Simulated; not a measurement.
# O-17 fingerprints of the forms of ZrO₂

Method: Kohn–Sham DFT, r2SCAN, plane waves and PAW, scalar-relativistic, 500 eV cutoff. Q(O-17) = -25.58 mb, I = 5/2. The cells come from the COD, with the atoms relaxed (PBE, cell held). Spin–orbit coupling is left out.

Question: Rank the structures by their largest O-17 |C_Q|, smallest first.
A. P4_2/nmc, 6 atoms in the cell run; O site: 4 Zr at 2.08–2.37 Å
B. Pca2_1, 12 atoms in the cell run; O sites: (1) 3 Zr at 2.04–2.16 Å; also 1 Zr at 3.28 Å. (2) 4 Zr at 2.13–2.26 Å.

Answer: A (0.586 MHz), B (1.62 MHz).

Cost: two timed runs behind this took 12 s of wall time each, on 1 to 4 threads of AMD EPYC 9R45 (Zen 5) or Intel Xeon 6975P-C (Granite Rapids). Shared hosts; development build.
